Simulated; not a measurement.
# The 3-layer 2H-WS2 (2H stacking) under a gate, part 2 of 4

How does the 3-layer 2H-WS2 (2H stacking) take up charge from its gate?

Plane-wave DFT, PBE-D3(BJ), built-in PAW (the session's first sound run).

So far. Step 2 (Relaxation): The lattice constant a goes from 3.180 to 3.156 Å.

**3. Gated layer, added electrons 0, start network**

The slab is cut off from its images along the normal. A charged sheet stands for each gate, the layer takes the opposite charge, and a barrier ahead of the sheet keeps electrons from leaking to it. The uncharged case sets the zero; a dense mesh is needed because few carriers fill a small part of the zone.

The cell differs from the one that the last finished run ended in (c 63.827 → 61.712 Å).

Contents of input.yaml:

```yaml
crystal:
  lattice:
    - [3.1559230428, 0.0, 0.0]
    - [-1.5779615214, 2.7331095275, 0.0]
    - [0.0, 0.0, 61.7123057853]
  atoms:
    - { symbol: S, position: [0.3333333333, 0.6666666667, 0.3759379868] }
    - { symbol: W, position: [0.0, 0.0, 0.401488514] }
    - { symbol: S, position: [0.3333333333, 0.6666666667, 0.4270083684] }
    - { symbol: S, position: [0.0, 0.0, 0.4744900104] }
    - { symbol: W, position: [0.3333333333, 0.6666666667, 0.5] }
    - { symbol: S, position: [0.0, 0.0, 0.5255099896] }
    - { symbol: S, position: [0.3333333333, 0.6666666667, 0.5729916316] }
    - { symbol: W, position: [0.0, 0.0, 0.598511486] }
    - { symbol: S, position: [0.3333333333, 0.6666666667, 0.6240620132] }
  periodic: [true, true, false]
  symmetry: { detect: true }
kpoints:
  mp_grid: { grid: [54, 54, 1] }
  band_path:
    path: [[0, 0, 0], [0.5, 0, 0], [0.33333333, 0.33333333, 0], [0, 0, 0]]
    npoints: 16
hamiltonian:
  xc: pbe
  dispersion: d3bj
scf:
  occupations: { method: fermi_dirac, width: 0.02585 }
  convergence: { dr2_threshold: 1.0e-10 }
output:
  forces: true
  eigenvalues: true
  dos: { projected: true, e_range: [-3, 3], de: 0.01 }
  write_potential: true
  write_density: true
  volumetric_format: npy
  elf: true
external_charges:
  - { charge: 0, barrier: 10, axis: 3, height: 42.012, sigma: 0.25 }
```

On the command line:

```
$ dft run input.yaml --threads 4 --pin off --max-ram 16384MiB --backend cpu --events-out ev --progress --plain --runs-dir out
```

Numbers of over 12 decimals in the logs are rounded to 6 here.

Output:

```text
[...]
Crystal: 9 atoms, lattice volume = 532.298 Å³
Basis set: ecut = 420 eV, 10287 PW (Γ), exchange–correlation on 48×48×864 points (8 copies of the dense FFT grid, shifted against one another)
Bands: 48, of which v1, the nominal top of the filled ones, is band 39 counted from 1 (38 counted from 0)
Symmetry: 6 space group operations
k-points: 271 of 2916 (time reversal used)
[...]
SCF iter   1: F=—  HF=-36577.636744 eV  |F-HF|=—  |Δ(HF+E_count)|=         —  Δρ=2.96e-3  dr2=6.40e-2  ethr=1.77e-3  ⟨swp⟩=13.9  Hψ=94287  notcnv=0  defer=1
[...]
SCF iter  14: F=-36577.659575 eV  HF=-36577.659575 eV  |F-HF|=1.24e-10  |Δ(HF+E_count)|=   1.08e-9  Δρ=6.75e-8  dr2=7.58e-11  ethr=1.00e-12  ⟨swp⟩=22.2  Hψ=138627  notcnv=0
SCF 1 converged in 14 iterations: F = -36577.659575 eV  dr2 = 7.58e-11
[...]
NSCF: frozen V_eff on 49 k-points
WARN: The output density's exchange-correlation potential varies sharply where the density is thin. Do not read a vacuum level from v_tot or v_xc, or from such a field of the output density. On a cell that repeats whose density bears no net charge and no dipole along the vacuum's axis use v_es (v_loc + v_h of the components); under efield.dipole_correction with no amplitude use v_es + v_field, which holds any externa [...]
SCF converged after 14 iterations
Free energy (F): -36577.659575 eV
[...]
Internal energy: -36577.659575 eV  (E = F + TS)
E sigma→0 (E₀):  -36577.659575 eV
Fermi energy:    -4.579486 eV
[...]
--- Forces (eV/Å), atoms and charges each counted from 1 ---
  atom   1  S      0.00000000    -0.00000000     0.00022251
  atom   2  W     -0.00000000     0.00000000     0.00041617
  atom   3  S      0.00000000    -0.00000000    -0.00002239
  atom   4  S      0.00000000     0.00000000     0.00063957
  atom   5  W     -0.00000000    -0.00000000    -0.00000665
  atom   6  S     -0.00000000     0.00000000    -0.00064324
  atom   7  S      0.00000000    -0.00000000     0.00021784
  atom   8  W      0.00000000     0.00000000    -0.00201360
  atom   9  S     -0.00000000     0.00000000    -0.00294429
  external charge   1     0.00000000     0.00000000     0.00413409
  max |Σ_I F_I| component, the external charges' with the atoms': 2.23e-8 eV/Å
--- Band table (eV; the first three rows and the last of 271) ---
  k-point 0: bands = [... 35 lower, -7.0266, -6.0907, -5.4903, -5.1234, -2.7658, -2.7658, -2.7581, -2.7581, ... 5 higher]
  k-point 1: bands = [... 35 lower, -6.9828, -6.0905, -5.4950, -5.1335, -2.7705, -2.7619, -2.7564, -2.7522, ... 5 higher]
  k-point 2: bands = [... 35 lower, -6.9033, -6.0903, -5.5094, -5.1641, -2.7837, -2.7728, -2.7606, -2.7468, ... 5 higher]
  k-point 270: bands = [... 35 lower, -8.0180, -5.7809, -5.6917, -5.6102, -3.7565, -3.7439, -3.7438, -2.9026, ... 5 higher]
```

Elapsed: 6.8 min, on 4 threads of Arm Neoverse V1, shared host; peak memory 4.2 GiB; 27 min of CPU time.

In the SCF lines HF is the Harris–Foulkes energy and dr2 the Hartree energy of the density residual, in eV; the loop may stop once dr2 is under the threshold and the program's other checks hold. Hψ counts applications of the Hamiltonian.

This step gave:

```yaml
gap_on_the_k_mesh: 1.134 eV
gap_along_the_path: 1.135 eV
smallest_direct_gap_along_the_path: 1.854 eV
gap_the_smaller_of_path_and_mesh: 1.134 eV
potential_beyond_the_upper_barrier_and_gate_less_the_barrier_from_the_fermi_level: 4.568 eV
```

Running mean over a fixed 2.7 Å (it still follows the layers) of the planar mean; beyond a gate it holds the 10 eV model barrier. Table of electron's electrostatic potential energy less the Fermi level by z:

```csv
z (Å),electron's electrostatic potential energy less the Fermi level (eV)
6,4.59
8,4.59
10,4.59
12,4.59
14,4.59
16,4.59
18,4.59
20,4.56
22,-0.337
24,-11.6
26,-9.17
28,-2.01
30,-11.1
32,-10.3
34,-1.99
36,-10.6
38,-10.6
40,1.18
42,9.51
44,14.6
46,14.6
48,14.6
50,14.6
52,14.6
54,14.6
56,14.6
```

The density of states has structure finer than the step of the table below, so its rows give means over 0.1 eV, whole bins alone (the curve runs from -3 to 1.62 eV). Peaks (eV: height): -2.85: 8.38, -2.64: 9.22, -1.99: 13.5, -1.51: 7.28, 1.38: 10.5, 1.48: 13.6.

The density of states by energy, zero at the Fermi level of the run, which the smearing sets inside the gap; means over each step:

```csv
energy (eV),density of states (states/eV a cell)
-2.9,7.60
-2.8,7.18
-2.7,6.97
-2.6,7.49
-2.5,5.38
-2.4,3.58
-2.3,2.91
-2.2,4.87
-2.1,7.71
-2.0,10.8
-1.9,8.03
-1.8,6.43
-1.7,5.47
-1.6,4.87
-1.5,4.24
-1.4,2.54
-1.3,2.09
-1.2,1.62
-1.1,1.12
-1.0,0.728
-0.9,0.451
-0.8,0.245
-0.7,0.244
-0.6,0.239
-0.5,0.0223
-0.4,0
-0.3,0
-0.2,0
-0.1,0
0.0,0
0.1,0
0.2,0
0.3,0
0.4,0
0.5,0
0.6,0.743
0.7,1.37
0.8,1.64
0.9,3.46
1.0,4.56
1.1,4.86
1.2,5.91
1.3,6.97
1.4,7.67
1.5,11.1
```

Projected DOS per atom over height of the atomic layer and energy from the Fermi level. Layers: S W S S W S S W S from below.

Ten even steps from '0' (0.00 states/eV) to '9' (2.47 states/eV), each cell a mean:
```
392292293
161151161
141030141
020030020
000010000
000000000
000000000
000000000
000000000
000000000
000000000
000000000
000000000
010010010
020020020
141141141
161161161
262272262
121111121
313212313
313414313
423414324
```
Columns: height of the atomic layer (Å) from 23.2 to 38.5 (not evenly spaced); rows upwards: energy from the Fermi level (eV) from -2.98 to 1.62.

The electronic bands at the labelled points (eV, zero at the Fermi level of the run, which the smearing sets inside the gap):

```csv
point,band 36,band 37,band 38,band 39,band 40,band 41,band 42,band 43
Γ,-2.45,-1.51,-0.91,-0.54,1.81,1.81,1.82,1.82
halfway,-2.49,-2.07,-1.99,-1.96,0.96,1.24,1.38,1.48
M,-2.24,-2.15,-2.06,-2.00,1.84,1.87,1.88,2.16
halfway,-3.14,-1.65,-1.54,-1.45,1.49,1.54,1.57,2.24
K,-3.44,-1.20,-1.11,-1.03,0.82,0.84,0.84,1.68
halfway,-2.39,-2.01,-1.98,-1.97,0.59,0.90,1.23,1.62
Γ,-2.45,-1.51,-0.91,-0.54,1.81,1.81,1.82,1.82
```

Electrostatic potential energy in the ca plane at fractional y = 0.667, with atoms of S and W within 0.2 Å of it. With pseudopotentials it is smooth inside the atoms' cores, unlike the true potential.

Values in eV, 5 rows by 16 columns, each cell a mean:
```
  0   0   0   0   0   0  -1  -5 -19 -16  -4  -1  -4 -12  -7  -7
  0   0   0   0   0   0  -4 -10 -14 -12 -10  -3  -3  -8 -15 -15
  0   0   0   0   0   0 -16 -37 -10 -14 -38 -10  -1  -6 -39 -39
  0   0   0   0   0   0 -20 -40 -11 -17 -40 -13  -1  -6 -42 -42
  0   0   0   0   0   0  -7 -20 -11 -11 -20  -4  -2  -7 -24 -24
```
Columns run along c (16.0 Å, from fractional 0.26 to 0.52 of the cell; values clipped at the 3rd and 97th percentile), rows up along a (3.2 Å). Atoms in or near the plane, at fractional coordinates: S at (0.38, 0.33), S at (0.43, 0.33), W at (0.50, 0.33).

Valence density in the ca plane at fractional y = 0.667, with atoms of S and W within 0.2 Å of it. It is the smooth field of the valence electrons, not physical close to the nuclei.

Ten steps, logarithmic in the rise over the least value, from '0' (0.0 e/Å³) to '9' (5.0 e/Å³), each cell a mean:
```
00000000000000000123344565443321113455544444
00000000000000000123334565433321113455544444
00000000000000001234554455455432112344445554
00000000000000002456665444566654211234578985
00000000000000012566566434665665311223589997
00000000000000013566566434665665311223599997
00000000000000002466665444566664211234579986
00000000000000001245554454555542112344456654
```
Columns run along c (16.0 Å, from fractional 0.26 to 0.52 of the cell), rows up along a (3.2 Å). Atoms in or near the plane, at fractional coordinates: S at (0.38, 0.33), S at (0.43, 0.33), W at (0.50, 0.33).

ELF in the ca plane at fractional y = 0.667, with atoms of S and W within 0.2 Å of it. It is the smooth field of the valence electrons, not physical close to the nuclei.

Values, 5 rows by 16 columns, each cell a mean:
```
0.00 0.00 0.00 0.00 0.00 0.02 0.12 0.26 0.26 0.22 0.26 0.07 0.51 0.74 0.42 0.42
0.00 0.00 0.00 0.00 0.01 0.14 0.50 0.62 0.28 0.33 0.63 0.31 0.35 0.66 0.34 0.34
0.00 0.00 0.00 0.00 0.05 0.52 0.89 0.58 0.44 0.54 0.59 0.74 0.08 0.28 0.49 0.49
0.00 0.00 0.00 0.00 0.06 0.59 0.90 0.38 0.44 0.53 0.40 0.80 0.06 0.21 0.50 0.50
0.00 0.00 0.00 0.00 0.02 0.27 0.73 0.76 0.34 0.43 0.77 0.50 0.24 0.54 0.36 0.36
```
Columns run along c (16.0 Å, from fractional 0.26 to 0.52 of the cell), rows up along a (3.2 Å). Atoms in or near the plane, at fractional coordinates: S at (0.38, 0.33), S at (0.43, 0.33), W at (0.50, 0.33).

The gap, the smaller of path and mesh, is 1.134 eV.

**4. Gated layer, added electrons 1×10¹³ per cm²**

Edit input.yaml of step 3 so:

```diff
@@ -17,2 +17,3 @@
   symmetry: { detect: true }
+total_charge: -0.008625
 kpoints:
@@ -31,3 +32,2 @@
   eigenvalues: true
-  dos: { projected: true, e_range: [-3, 3], de: 0.01 }
   write_potential: true
@@ -35,4 +35,4 @@
   volumetric_format: npy
-  elf: true
 external_charges:
   - { charge: 0, barrier: 10, axis: 3, height: 42.012, sigma: 0.25 }
+  - { charge: 0.008625, axis: 3, height: 43.512, sigma: 0.5 }
```

Output:

```text
[...]
Crystal: 9 atoms, lattice volume = 532.298 Å³
Basis set: ecut = 420 eV, 10287 PW (Γ), exchange–correlation on 48×48×864 points (8 copies of the dense FFT grid, shifted against one another)
Bands: 49, of which v1, the nominal top of the filled ones, is band 39 counted from 1 (38 counted from 0)
Symmetry: 6 space group operations
k-points: 271 of 2916 (time reversal used)
[...]
SCF iter   1: F=—  HF=-36578.841759 eV  |F-HF|=—  |Δ(HF+E_count)|=         —  Δρ=2.57e-2  dr2=3.83e0  ethr=3.10e-3  ⟨swp⟩=15.6  Hψ=100473  notcnv=0
[...]
SCF iter  18: F=-36577.691151 eV  HF=-36577.691151 eV  |F-HF|=2.91e-10  |Δ(HF+E_count)|=  3.64e-11  Δρ=4.26e-8  dr2=3.46e-11  ethr=1.00e-12  ⟨swp⟩=10.0  Hψ=88691  notcnv=0
SCF 1 converged in 18 iterations: F = -36577.691151 eV  dr2 = 3.46e-11
[...]
SCF converged after 18 iterations
Free energy (F): -36577.691151 eV
[...]
Internal energy: -36577.690404 eV  (E = F + TS)
E sigma→0 (E₀):  -36577.690778 eV
Entropy (-TS):   -0.000747 eV (-0.083 meV/atom)
Fermi energy:    -3.653794 eV
[...]
--- Forces (eV/Å), atoms and charges each counted from 1 ---
  atom   1  S     -0.00000000    -0.00000000    -0.00119030
  atom   2  W      0.00000000     0.00000000     0.00014371
  atom   3  S      0.00000000    -0.00000000     0.00235374
  atom   4  S      0.00000000     0.00000000    -0.00624934
  atom   5  W     -0.00000000    -0.00000000     0.00433235
  atom   6  S      0.00000000     0.00000000     0.00253601
  atom   7  S      0.00000000    -0.00000000    -0.01124283
  atom   8  W      0.00000000     0.00000000     0.00863613
  atom   9  S      0.00000000    -0.00000000    -0.00316133
  external charge   1     0.00000000     0.00000000     0.00462284
  external charge   2     0.00000000     0.00000000    -0.00078008
  max |Σ_I F_I| component, the external charges' with the atoms': 9.01e-7 eV/Å
--- Band table (eV; the first three rows and the last of 271) ---
  k-point 0: bands = [... 35 lower, -6.6579, -5.7242, -5.1248, -4.7360, -2.4468, -2.4468, -2.3759, -2.3759, ... 6 higher]
  k-point 1: bands = [... 35 lower, -6.6114, -5.7240, -5.1294, -4.7461, -2.4524, -2.4362, -2.3820, -2.3714, ... 6 higher]
  k-point 2: bands = [... 35 lower, -6.5306, -5.7238, -5.1438, -4.7764, -2.4687, -2.4084, -2.4009, -2.3715, ... 6 higher]
  k-point 270: bands = [... 35 lower, -7.6274, -5.4264, -5.3215, -5.2114, -3.4470, -3.3574, -3.3155, -2.5285, ... 6 higher]
```

It took 8.1 min on 4 threads; peak memory 4.2 GiB; 32 min of CPU time.

Numbers from this step:

```
energy at zero smearing                                                             : -36577.6908 eV
potential beyond the upper barrier and gate, less the barrier, from the Fermi level : 3.213 eV
```

The electronic bands at the labelled points (eV, zero at the Fermi level):

```csv
point,band 36,band 37,band 38,band 39,band 40,band 41,band 42,band 43
Γ,-3.00,-2.07,-1.47,-1.08,1.21,1.21,1.28,1.28
halfway,-3.04,-2.65,-2.55,-2.48,0.40,0.68,0.81,0.92
M,-2.77,-2.73,-2.62,-2.53,1.24,1.33,1.37,1.59
halfway,-3.68,-2.22,-2.10,-1.98,0.90,0.99,1.05,1.69
K,-3.97,-1.77,-1.67,-1.56,0.21,0.30,0.34,1.13
halfway,-2.93,-2.61,-2.53,-2.48,0.04,0.33,0.68,1.06
Γ,-3.00,-2.07,-1.47,-1.08,1.21,1.21,1.28,1.28
```

Against the uncharged case this takes +1.36 V.

**5. Gated layer, added electrons 3×10¹³ per cm²**

Edit input.yaml of step 4 so:

```diff
@@ -17,3 +17,3 @@
   symmetry: { detect: true }
-total_charge: -0.008625
+total_charge: -0.025876
 kpoints:
@@ -37,2 +37,2 @@
   - { charge: 0, barrier: 10, axis: 3, height: 42.012, sigma: 0.25 }
-  - { charge: 0.008625, axis: 3, height: 43.512, sigma: 0.5 }
+  - { charge: 0.025876, axis: 3, height: 43.512, sigma: 0.5 }
```

Output:

```text
[...]
Crystal: 9 atoms, lattice volume = 532.298 Å³
Basis set: ecut = 420 eV, 10287 PW (Γ), exchange–correlation on 48×48×864 points (8 copies of the dense FFT grid, shifted against one another)
Bands: 49, of which v1, the nominal top of the filled ones, is band 39 counted from 1 (38 counted from 0)
Symmetry: 6 space group operations
k-points: 271 of 2916 (time reversal used)
[...]
--- Band table (eV; the first three rows and the last of 271) ---
  k-point 0: bands = [... 35 lower, -5.9333, -5.0090, -4.4006, -3.9773, -1.7991, -1.7991, -1.6911, -1.6911, ... 6 higher]
  k-point 1: bands = [... 35 lower, -5.8788, -5.0087, -4.4052, -3.9872, -1.8057, -1.7878, -1.7020, -1.6961, ... 6 higher]
  k-point 2: bands = [... 35 lower, -5.7951, -5.0082, -4.4194, -4.0171, -1.8252, -1.7549, -1.7342, -1.7117, ... 6 higher]
  k-point 270: bands = [... 35 lower, -6.8531, -4.7590, -4.5622, -4.4342, -2.7967, -2.5886, -2.5284, -1.8087, ... 6 higher]
[key lines of the parts left out:]
SCF converged after 18 iterations
Free energy (F): -36577.734958 eV
Fermi energy:    -2.910629 eV
```

It took 7.9 min on 4 threads; peak memory 4.2 GiB.

The electronic bands at the labelled points (eV, zero at the Fermi level):

```csv
point,band 36,band 37,band 38,band 39,band 40,band 41,band 42,band 43
Γ,-3.02,-2.10,-1.49,-1.07,1.11,1.11,1.22,1.22
halfway,-3.04,-2.73,-2.53,-2.44,0.36,0.67,0.73,0.93
M,-2.81,-2.73,-2.61,-2.49,1.15,1.35,1.42,1.52
halfway,-3.66,-2.29,-2.09,-1.94,0.81,1.01,1.09,1.66
K,-3.94,-1.85,-1.65,-1.52,0.11,0.32,0.38,1.10
halfway,-2.90,-2.71,-2.50,-2.44,0.00,0.32,0.68,0.99
Γ,-3.02,-2.10,-1.49,-1.07,1.11,1.11,1.22,1.22
```

Against the uncharged case this takes +2.89 V.

**6. Gated layer, added electrons 6×10¹³ per cm²**

Edit input.yaml of step 5 so:

```diff
@@ -17,3 +17,3 @@
   symmetry: { detect: true }
-total_charge: -0.025876
+total_charge: -0.051753
 kpoints:
@@ -37,2 +37,2 @@
   - { charge: 0, barrier: 10, axis: 3, height: 42.012, sigma: 0.25 }
-  - { charge: 0.025876, axis: 3, height: 43.512, sigma: 0.5 }
+  - { charge: 0.051753, axis: 3, height: 43.512, sigma: 0.5 }
```

Output:

```text
[...]
Crystal: 9 atoms, lattice volume = 532.298 Å³
Basis set: ecut = 420 eV, 10287 PW (Γ), exchange–correlation on 48×48×864 points (8 copies of the dense FFT grid, shifted against one another)
Bands: 49, of which v1, the nominal top of the filled ones, is band 39 counted from 1 (38 counted from 0)
Symmetry: 6 space group operations
k-points: 271 of 2916 (time reversal used)
[...]
--- Band table (eV; the first three rows and the last of 271) ---
  k-point 0: bands = [... 35 lower, -4.8761, -3.9615, -3.3338, -2.8813, -0.7987, -0.7987, -0.6760, -0.6760, ... 6 higher]
  k-point 1: bands = [... 35 lower, -4.8098, -3.9610, -3.3382, -2.8911, -0.8067, -0.7880, -0.6879, -0.6809, ... 6 higher]
  k-point 2: bands = [... 35 lower, -4.7240, -3.9599, -3.3521, -2.9207, -0.8309, -0.7585, -0.7214, -0.6937, ... 6 higher]
  k-point 270: bands = [... 35 lower, -5.7491, -3.7446, -3.4622, -3.3289, -1.7850, -1.4851, -1.4206, -0.7625, ... 6 higher]
[key lines of the parts left out:]
SCF converged after 18 iterations
Free energy (F): -36577.756176 eV
Fermi energy:    -1.852063 eV
```

Run time: 7.6 min. Hardware: 4 threads; peak memory 4.2 GiB; 30 min of CPU time.

Against the uncharged case this takes +5.05 V.

**7. Gated layer, added electrons 10×10¹³ per cm²**

Edit input.yaml of step 6 so:

```diff
@@ -17,3 +17,3 @@
   symmetry: { detect: true }
-total_charge: -0.051753
+total_charge: -0.086255
 kpoints:
@@ -37,2 +37,2 @@
   - { charge: 0, barrier: 10, axis: 3, height: 42.012, sigma: 0.25 }
-  - { charge: 0.051753, axis: 3, height: 43.512, sigma: 0.5 }
+  - { charge: 0.086255, axis: 3, height: 43.512, sigma: 0.5 }
```

Output:

```text
[...]
Crystal: 9 atoms, lattice volume = 532.298 Å³
Basis set: ecut = 420 eV, 10287 PW (Γ), exchange–correlation on 48×48×864 points (8 copies of the dense FFT grid, shifted against one another)
Bands: 49, of which v1, the nominal top of the filled ones, is band 39 counted from 1 (38 counted from 0)
Symmetry: 6 space group operations
k-points: 271 of 2916 (time reversal used)
[...]
--- Band table (eV; the first three rows and the last of 271) ---
  k-point 0: bands = [... 35 lower, -3.5194, -2.6112, -1.9589, -1.4853, 0.5206, 0.5206, 0.6632, 0.6632, ... 6 higher]
  k-point 1: bands = [... 35 lower, -3.4384, -2.6103, -1.9632, -1.4950, 0.5101, 0.5302, 0.6504, 0.6594, ... 6 higher]
  k-point 2: bands = [... 35 lower, -3.3524, -2.6082, -1.9765, -1.5243, 0.4777, 0.5552, 0.6162, 0.6512, ... 6 higher]
  k-point 270: bands = [... 35 lower, -4.3506, -2.4078, -2.0629, -1.9292, -0.4467, -0.0831, -0.0209, 0.5821, ... 6 higher]
[key lines of the parts left out:]
SCF converged after 19 iterations
Free energy (F): -36577.705636 eV
Fermi energy:    -0.500101 eV
```

Wall time 8.2 min (4 threads); peak memory 4.2 GiB.

Running mean over a fixed 2.7 Å (it still follows the layers) of the planar mean; beyond a gate it holds the 10 eV model barrier. The electron's electrostatic potential energy less the Fermi level by z:

z (Å), electron's electrostatic potential energy less the Fermi level (eV) and a bar from the least value:
```
        6        4.2 #########################
        8        4.2 #########################
       10        4.2 #########################
       12        4.2 #########################
       14        4.2 #########################
       16        4.2 #########################
       18        4.2 #########################
       20        4.2 #########################
       22       -0.7 ##################
       24      -12.0 
       26       -9.5 ####
       28       -2.4 ###############
       30      -11.5 #
       32      -10.7 ##
       34       -2.6 ###############
       36      -11.4 #
       38      -11.5 #
       40       -0.8 ##################
       42        4.5 ##########################
       44        7.1 ##############################
       46        6.8 #############################
       48        6.8 #############################
       50        6.8 #############################
       52        6.8 #############################
       54        6.8 #############################
       56        6.8 #############################
```

Against the uncharged case this takes +7.80 V.

(Continued in part 3 of 4.)

[Logs are printed without paths, hosts, clocks, repeated set-up lines and the standing remarks that a program may print on its own settings, such as how far it seeks lower states.]

[Hosts, paths, dates, database ids (printed as entryN), source tags and the programs' standing remarks are cut or masked in the printed files.]

[Maps of the electrostatic potential energy from the program leave out the sawtooth potential of an applied field or a dipole correction, so their vacuum need not be flat; planar profiles and work functions include it.]
